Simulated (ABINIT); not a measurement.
Crystal: TiTe.

```xyz
2
Lattice="3.6311 0.0000 0.0000 0.0000 3.6311 0.0000 0.0000 0.0000 3.6311" Properties=species:S:1:pos:R:3 pbc="T T T"
Ti    0.0000    0.0000    0.0000
Te    1.8155    1.8155    1.8155
```

The cell comes from a database or a generator and needn't be the stable form of this composition.

* Program: ABINIT 10.8.3 (patched build)
* Task: single point
* Functional: PBE
* Potentials or basis: JTH PAW PBE v2.0
* Cutoff: 408 eV
* k mesh: 7 × 7 × 7
* Occupations: fermi-dirac, width 0.05 eV
* Spin: no spin polarisation

On this cell: pressure -10.6 GPa; band gap on the k mesh none (metal or under the smearing width).

The same run follows on a disturbed copy (atoms moved at random, drawn with an rms of 0.05 Å):

```
Ti Te
1.0
     3.63109    0.00000    0.00000
     0.00000    3.63109    0.00000
     0.00000    0.00000    3.63109
Ti Te
1 1
Direct
  0.00906 0.00193 0.99742
  0.48858 0.50160 0.50026
```

**Question.** What does the disturbed cell give?

**Answer.** The energy (extrapolated to zero smearing) moves by -0.1 meV/atom; pressure -10.5 GPa; band gap on the k mesh none (metal or under the smearing width).

Stress tensor (GPa, compression positive):
```
-10.47   0.01  -0.04
  0.01 -10.57   0.00
 -0.04   0.00 -10.57
```

Of two timed runs behind this (PBE single point; inputs of 2 atoms), the shorter needed 8.3 s of wall time and the longer 49 s, on one thread of Arm Neoverse V1. Launch command: `abinit run.abi > log 2>&1`. The hosts were shared with other jobs.
